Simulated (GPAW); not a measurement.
The system is AlO.

```
CELL_PARAMETERS angstrom
2.76919 0.00000 0.00000
0.00000 2.76919 0.00000
0.00000 0.00000 2.76919
ATOMIC_POSITIONS crystal
Al 0.50000 0.50000 0.50000
O 0.00000 0.00000 0.00000
```

The cell was built by a generator and needn't be a form met in nature.

| Item | Value |
| --- | --- |
| Program | GPAW 26.7.0 |
| Task | relaxation of cell and atoms |
| Functional | PBEsol |
| Potentials or basis | PAW data sets generated in the run's folder for this functional |
| Cutoff | 800 eV |
| Basis | pw |
| k mesh | 8 × 8 × 8 |
| Occupations | fermi-dirac, width 0.05 eV |
| Spin | no spin polarisation |

At the start: pressure -4.2 GPa; volume 10.62 Å³/atom.

Q: How do energy, volume and symmetry change on relaxing?

A: Over 3 steps the energy falls by 4.2 meV/atom and the volume is 10.28 Å³/atom (-3.1 %); space group Pm-3m (No. 221, to 0.05 Å).

Step by step:
| step | energy change (eV) | largest force (eV/Å) | pressure (GPa) | volume (Å³) |
| --- | --- | --- | --- | --- |
| 1 | 0.0000 | 0.0000 | -4.20 | 21.24 |
| 2 | -0.0029 | 0.0000 | -3.44 | 21.11 |
| 3 | -0.0084 | 0.0000 | 0.12 | 20.57 |

Final structure:
```
Al O
1.0
     2.73984    0.00000    0.00000
     0.00000    2.73984    0.00000
     0.00000    0.00000    2.73984
Al O
1 1
Direct
  0.50000 0.50000 0.50000
  0.00000 0.00000 0.00000
```

Caveat: the real-space grid changes only in steps as the cell moves; an odd number of electrons without spin polarisation forces a metal; a magnetic or distorted state may lie lower.

The PBEsol cell relaxation behind this (2 atoms in its input) needed 19 s of wall time on one thread of Arm Neoverse V2. The host was shared with other jobs, which can slow a run.
